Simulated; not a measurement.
Computed with an electronic-structure code, DFT PBE, scalar-relativistic, plane waves, PAW. Settings: cutoff 420 eV, Γ-centred meshes spaced at most about 0.3 Å⁻¹, and about 0.25 Å⁻¹ or finer for metals (2π included), Gaussian smearing. No spin polarisation.

Each guess is relaxed in cell and atoms at zero pressure, on a coarse mesh first where it starts far from rest and then on a converged one. The steps can't lower the symmetry of the start, but it can rise. Energies are static (0 K, no zero-point motion).

Two unrelaxed guesses for AlTlS3:

A.

```xyz
5
Lattice="4.9010 0.0000 0.0000 0.0000 4.9010 0.0000 0.0000 0.0000 4.9010" Properties=species:S:1:pos:R:3 pbc="T T T"
Al    2.4505    2.4505    2.4505
Tl    0.0000    0.0000    0.0000
S     0.0000    2.4505    2.4505
S     2.4505    2.4505    0.0000
S     2.4505    0.0000    2.4505
```

B.

```xyz
10
Lattice="6.9388 0.0000 0.0000 -3.4694 6.0092 0.0000 0.0000 0.0000 5.8620" Properties=species:S:1:pos:R:3 pbc="T T T"
Al    0.0000    4.0062    4.3965
Al    3.4695    2.0030    1.4655
Tl    0.0000    0.0000    0.0000
Tl    0.0000    0.0000    2.9310
S     0.0000    1.9557    1.4655
S     5.2452    0.9778    4.3965
S     1.6937    0.9778    4.3965
S     1.7757    5.0314    1.4655
S    -1.7758    5.0314    1.4655
S     3.4695    4.0535    4.3965
```

Question: Where do they end, and which end is lower?

Answer: A ends lower, by 0.46 eV/atom. A: Pm-3m at 23.5 Å³/atom → Pm-3m (cubic perovskite type) at 21.6 Å³/atom; B: P6_3/mmc at 24.4 Å³/atom → P6_3/mmc at 28.3 Å³/atom. Counting S atoms around Al and Tl (those within 1.25 times the shortest such distance or 1.15 times the sum of covalent radii; the shortest distance is added where it is long for a bond), the end of A has Al 6, Tl 12 from 3.4 Å and the end of B has Al 6 from 2.7 Å, Tl 6 from 3.3 Å. End of A. Conventional cell: a = 4.766 Å. Al is surrounded by 6 S at 2.38 Å; Tl is surrounded by 12 S at 3.37 Å; around S lie 2 Al at 2.38 Å, 4 Tl at 3.37 Å and 8 S at 3.37 Å. End of B. Conventional cell: a = 5.347 Å, c = 11.433 Å. Around Al lie 6 S at 2.67 Å; around Tl lie 6 S at 3.25 Å; S has 4 S at 2.66–2.69 Å, 2 Al at 2.67 Å and 2 Tl at 3.25 Å.

Ends held by symmetry can be saddle points. Neither end is the lowest form computed: that has space group Cm (No. 8) and lies 266 meV/atom below the better end. Spin–orbit coupling, which can matter for Tl, is left out. Some types were kept out of the candidates beforehand, so the set may lack a known form.
